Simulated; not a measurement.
Level of theory: DFT PBE, scalar-relativistic, plane waves, PAW. Cutoff 420 eV, Γ-centred meshes of about 0.25 Å⁻¹ or finer for metals and 0.3 Å⁻¹ for insulators (2π included), Gaussian smearing. No spin polarisation.

All energies are static (0 K, no zero-point motion).

Two forms of Sn3O2 were relaxed alike.

A.

```
CELL_PARAMETERS angstrom
3.74907 0.00000 0.00000
0.00000 3.74907 0.00000
0.00000 0.00000 7.93952
ATOMIC_POSITIONS crystal
Sn 0.50000 0.00000 0.84793
Sn 0.00000 0.50000 0.15207
Sn 0.00000 0.00000 0.50000
O 0.00000 0.00000 0.00000
O 0.50000 0.50000 0.00000
```

B.

```
CELL_PARAMETERS angstrom
-1.87491 1.87491 6.78941
1.87491 -1.87491 6.78941
1.87491 1.87491 -6.78941
ATOMIC_POSITIONS crystal
Sn 0.66041 0.66041 0.00000
Sn 0.33959 0.33959 0.00000
Sn 0.00000 0.00000 0.00000
O 0.25000 0.75000 0.50000
O 0.75000 0.25000 0.50000
```

**Question.** Which would you expect to be lower, and how large is the difference?

**Answer.** B is lower, by 25 meV/atom. A has space group P-4m2 (No. 115), 22.3 Å³/atom and no gap on its mesh; B has space group I4/mmm (No. 139), 19.1 Å³/atom and no gap. Counting O atoms around Sn (those within 1.25 times the shortest such distance or 1.15 times the sum of covalent radii; a plus sign parts nearer from farther groups; the shortest distance is added where it is long for a bond; a slash parts the counts of unlike sites), A has Sn 4/2+8 from 4.0 Å and B has Sn 4/8 from 3.9 Å. The denser one is the lower, and pressure would at first widen the difference. In A, Sn on a site of symmetry 2mm has 4 O at 2.23 Å and 2 Sn at 3.34 Å; around Sn on a site of symmetry -4m2 lie 4 Sn at 3.34 Å, 4 Sn at 3.75 Å and 2 O at 3.97 Å; O on its first site is surrounded by 4 Sn at 2.23 Å, 4 O at 2.65 Å, 4 O at 3.75 Å and 2 Sn at 3.97 Å; 1 more site not described. In B, around Sn on a site of symmetry 4mm lie 4 O at 2.23 Å and 8 Sn at 3.43–3.60 Å; around Sn on a site of symmetry 4/mmm lie 8 Sn at 3.43 Å, 4 Sn at 3.75 Å and 8 O at 3.88 Å; O is surrounded by 4 Sn at 2.23 Å, 4 O at 2.65 Å, 4 O at 3.75 Å and 4 Sn at 3.88 Å. Both come from trial cells of a structure search, whose lowest cell (P4/nmm, 21.2 Å³/atom) lies 98 meV/atom below the lower of the two.

The k mesh leaves some 4 meV/atom of noise in the energy of each metallic cell. Cells relaxed within their symmetry can be saddle points. Some types were kept out of the candidates beforehand, so the set may lack a known form.

Both cells amount to litharge-type SnO layers with a square sheet of extra tin between them, and the Sn–O distance of 2.23 Å is the same in each. The energy difference therefore probably lies in how the sheet meets the layers, not in the Sn–O bonding. In B each sheet atom sits in the fourfold hollows of the oxide-bound tin above and below, with 8 Sn at 3.43 Å; in A it bridges pairs and has only 4 at 3.34 Å. More numerous, slightly longer contacts suit delocalised Sn 5p bonding, and the nearly oxygen-free sheet is the likely source of the metallic character. The oxide layers keep Sn(II)-like surroundings, their 5s² lone pairs facing the sheet.

Density alone does not set the order, since the P4/nmm cell is less dense than B yet clearly lower. B is thus the better stacking of these two, not the ground state. Dispersion forces, absent from PBE, would probably favour the compact B further. Whether any of these cells resists separation into SnO and tin remains open.

Cost: 3 of the runs behind this (PBE cell relaxation; inputs of 5 to 10 atoms) took 59 s to 3.7 min of wall time each, on one thread of Arm Neoverse V2. Launch command: `dft run input.yaml --threads 1 --pin off --max-ram 2560MiB --backend cpu --events-out ev --progress --plain --runs-dir out`. The hosts were shared, so the times are rough. The program was a development build.
